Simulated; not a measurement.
Start of a relaxation of ScAlN2:

```
Sc Al N
1.0
    -2.37500    2.37500    4.55000
     2.37500   -2.37500    4.55000
     2.37500    2.37500   -4.55000
Sc Al N
2 2 4
Cartesian
  0.0000 0.0000 0.0000
  0.0000 2.3750 2.2750
  0.0000 0.0000 4.5500
  2.3750 0.0000 2.2750
  1.1875 1.0450 3.4125
  1.1875 1.3300 -1.1375
  -1.0450 1.1875 5.6875
  3.4200 1.1875 1.1375
```

These are results of DFT PBE, scalar-relativistic, plane waves, PAW, not measurements. Cutoff 420 eV, Gaussian smearing, Γ-centred meshes. Cell and atoms relax first on a coarse mesh, the cell is then made exact in the group found at 0.06 to 0.08 Å, and last on a converged mesh; the steps can't lower the symmetry of their start. No spin polarisation.

A guess keeps its type if space group and coordination stay and the shape of the cell changes little (axis ratios within about 15 %, angles within 6°); the volume may change.

Q: Does this structure survive the relaxation?

A: It keeps its type. The symmetry stays I-42d (No. 122). The end has the chalcopyrite type. The volume per atom shrinks by 2.4 %, from 12.8 to 12.5 Å³. The shortest distance goes from 1.95 Å (Al–N) to 1.93 Å (Al–N). The ratio c/a of the conventional cell changes by a factor of 1.01. Counting neighbours within 15 % of an atom's shortest distance, the start has Al 4, N 4, Sc 4 and the end Al 4, N 4, Sc 4.

Formation energies are uncorrected and refer to the elements' standard structures at the same level (N₂ as a molecule).

Q: At what energy does it end?

A: −1.402 eV/atom.

The last run used an 8×8×8 mesh for its 8-atom cell and Gaussian smearing of 0.02 eV. A structure relaxed within its symmetry needn't be a true minimum. Another cell of the same search, in Pna2_1, lies 74 meV/atom lower, so this cell isn't the stable form at this level.

Time and hardware: 3 of the runs behind this (PBE cell relaxation; inputs of 8 to 16 atoms) took 8.7 to 84 s of wall time each, on one thread of Intel Xeon 6975P-C (Granite Rapids). Launch command: `dft run input.yaml --threads 1 --pin off --max-ram 2560MiB --backend cpu --events-out ev --progress --plain --runs-dir out`. The hosts were shared, so the times are rough. The program was a development build.
